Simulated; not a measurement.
# Trial structures of ZnCd₂Te₃: starts and ends

Theory: DFT PBE, scalar-relativistic, plane waves, PAW. All cells share a 420 eV cutoff and Γ-centred k meshes spaced about 0.3 Å⁻¹ or finer (0.25 for metals, 2π included). No spin polarisation in the final relaxations.

Each guess was relaxed in cell and atoms at zero pressure, within the symmetry of its start. All energies are static (0 K, no zero-point motion). Coordination counts Te atoms around Cd and Zn (those within 1.25 times the shortest such distance or 1.15 times the sum of covalent radii, 1.27 where that leaves under three).

```
guess                            made from  start group  V start (Å³/atom)  end group  V end (Å³/atom)  coordination at the end  gap on mesh (eV)  E over the lowest end (meV/atom)
    1  a cell proposed by chemical analogy         Imm2               32.0       Imm2             33.8               Zn 4, Cd 4              0.67                                 1
    2  a cell proposed by chemical analogy        I-4m2               32.0          ?                ?                        ?                 ?                                 ?
    3  a cell proposed by chemical analogy         P3m1               32.0       P3m1             34.0               Zn 4, Cd 4              0.58                                11
    4  a cell proposed by chemical analogy           Cc               32.0         Cc             33.8               Zn 4, Cd 4              0.70                                 0
```

Guess 2 as it starts:

```
Zn Cd Te
1.0
    -2.24500    2.24500    9.52500
     2.24500   -2.24500    9.52500
     2.24500    2.24500   -9.52500
Zn Cd Te
1 2 3
Direct
  0.00000 0.00000 0.00000
  0.33333 0.33333 0.00000
  0.66667 0.66667 0.00000
  0.58333 0.08333 0.50000
  0.91667 0.41667 0.50000
  0.25000 0.75000 0.50000
```

**Question.** Predict the end of this guess and its energy over the lowest end.

**Answer.** It ends in Zn and Cd ordered on zinc blende sites, space group I-4m2 (No. 119), with a = 4.565 Å, c = 19.511 Å, 33.9 Å³/atom and a gap of 0.66 eV; its coordination is Zn 4, Cd 4. It lies 5 meV/atom over the lowest end, above guess 1 and below guess 3. Counting Te atoms around Cd and Zn, this end and the lowest (guess 4) both have Zn 4, Cd 4.

```
CELL_PARAMETERS angstrom
-2.28268 2.28268 9.75549
2.28268 -2.28268 9.75549
2.28268 2.28268 -9.75549
ATOMIC_POSITIONS crystal
Zn 0.00000 0.00000 0.00000
Cd 0.33737 0.33737 0.00000
Cd 0.66263 0.66263 0.00000
Te 0.57489 0.07489 0.50000
Te 0.92511 0.42511 0.50000
Te 0.25000 0.75000 0.50000
```

The zero of energy is the elements' standard structures at the same level; no fitted shifts are applied.

**Question.** Is the lowest end bound against the elements?

**Answer.** Yes: its formation energy is −0.460 eV/atom. It lies below the elements, which doesn't yet make it stable against other compounds or structures.

These runs have no spin–orbit coupling, which can matter for Te. Kohn–Sham gaps at this level usually fall short of measured ones. The missing spin–orbit coupling can work the other way here. The reference form of Te is held partly by dispersion forces, which this level lacks. With atoms moved at random, Cc and Imm2 came back. Without a clear test, and held by symmetry: I-4m2 and P3m1. A lower structure may well exist outside this small set. Some structure types and database cells were kept out of the candidates from the start, so a known form may be missing.

Time and hardware: 8 of the runs behind this (PBE cell relaxation; inputs of 6 to 12 atoms) needed 41 s to 11 min of wall time each (median 4.2 min), on one thread of Arm Neoverse V2. Launch command: `dft run input.yaml --threads 1 --pin off --max-ram 2560MiB --backend cpu --events-out ev --progress --plain --runs-dir out`. The hosts were shared with other jobs. The program was a development build.
